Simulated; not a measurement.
AlGaAs₂, ordered on the zincblende lattice (P-4m2) with 8 atoms a cell, relaxed with r2SCAN. It is tetragonal, P-4m2 (No. 115); a = 4.015 Å, c = 11.326 Å in the conventional setting, 22.82 Å³ an atom. Al is surrounded by 4 As at 2.45–2.46 Å; As is surrounded by 4 Al at 2.46 Å; As is surrounded by 2 Al at 2.45 Å and 2 Ga at 2.46 Å; Ga is surrounded by 4 As at 2.45–2.46 Å; As is surrounded by 4 Ga at 2.45 Å.

```
Al As Ga
1.0
     4.01484    0.00000    0.00000
     0.00000    4.01484    0.00000
     0.00000    0.00000   11.32565
Al As Ga
2 4 2
Direct
  0.50000 0.00000 0.87475
  0.00000 0.50000 0.12525
  0.50000 0.50000 0.00000
  0.00000 0.00000 0.24999
  0.50000 0.50000 0.50000
  0.00000 0.00000 0.75001
  0.50000 0.00000 0.37529
  0.00000 0.50000 0.62471
```

The questions ask for values computed with an electronic-structure code on this geometry. No magnetic order and no zero-point or thermal motion; the cell was built from a prototype and may be hypothetical.

Given (6×6×2 mesh): r2SCAN gives a direct gap of 1.63 eV at Γ.

**Question.** How does the gap change from r2SCAN to PBE (6×6×2)?

**Answer.** PBE gives a direct gap of 1.13 eV at Γ. The gap differs by -0.50 eV from r2SCAN's.

**Question.** What does HSE06 give for the gap (4×4×2 mesh)?

**Answer.** The HSE06 gap is direct at Γ: 1.97 eV. The gap differs by +0.34 eV from r2SCAN's.

**Question.** What does PBE0 give for the gap (4×4×2 mesh)?

**Answer.** The PBE0 gap is direct at Γ: 2.59 eV. The gap differs by +0.96 eV from r2SCAN's.

**Question.** How do the levels compare, in gap and in cost?

**Answer.** r2SCAN covers 59 % of the step from PBE to HSE06, while HSE06 needs about 9 times r2SCAN's cost (on a coarser mesh). Among these functionals the gap stays direct.

The meshes of the hybrids are coarse, so their gaps aren't converged to the digits shown.

Time and hardware: 7 timed runs behind this (inputs of 8 atoms) took 12 s to 2 min of wall time each (median 37 s), on 4 threads of Arm Neoverse V2. For example: r2SCAN single point, 12 s; PBE band structure, 16 s; PBE relaxation, 27 s; r2SCAN relaxation, 37 s; PBE0 single point, 1.9 min; HSE06 single point, 2 min. Launch command: `dft run input.yaml --threads 4 --pin off --max-ram 6451MiB --backend cpu --events-out ev --progress --plain --runs-dir out`. Each time covers all that its run computed. The hosts were shared, and the program was a development build.
